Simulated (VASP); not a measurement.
Runs of VASP 6.6.1 on LaBi. It takes space group F-43m (No. 216, cubic). Conventional cell: a = 7.407 Å, b = 7.407 Å, c = 7.407 Å, α = 90.00°, β = 90.00°, γ = 90.00°. Around La (site symmetry -43m) lie 4 Bi at 3.21 Å. Bi (site symmetry -43m) is surrounded by 4 La at 3.21 Å. Measurements of this composition are mostly on another form, of space group No. 225.

```csv
task,cell,gap on the mesh (eV),pressure (GPa)
single point,as given,1.25,-0.1
electric field gradients,"volume scaled by 1.04, PAW files",1.25,-1.1
electric field gradients,"volume scaled by 0.96, crystal datasets",(a),1.2
electric field gradients,as given,1.25,-0.1
```

Alike in all rows: level PBE; potentials or basis VASP PAW PBE potentials, release 64 (La, Bi_d); no spin polarisation; k mesh 10 × 10 × 10; cutoff (eV) 520; smearing fermi-dirac 0.05 eV.

Q: Fill in the values left out.

A: (a) 1.21.

Caveats: spin-orbit coupling is left out, which as a rule narrows the gap of such compounds by several tenths of an eV.

A k mesh can miss the band edges, and the runs leave out spin-orbit coupling on Bi, La.

Timing: 4 timed runs behind this (inputs of 2 atoms) took 74 s to 6.1 min of wall time each, on one MPI rank of AMD EPYC 9R45 (Zen 5). For example: PBE single point, 2.8 min. Launch command: `mpirun -np 1 vasp_std > vasp.out`. The hosts were shared, so the times are rough.
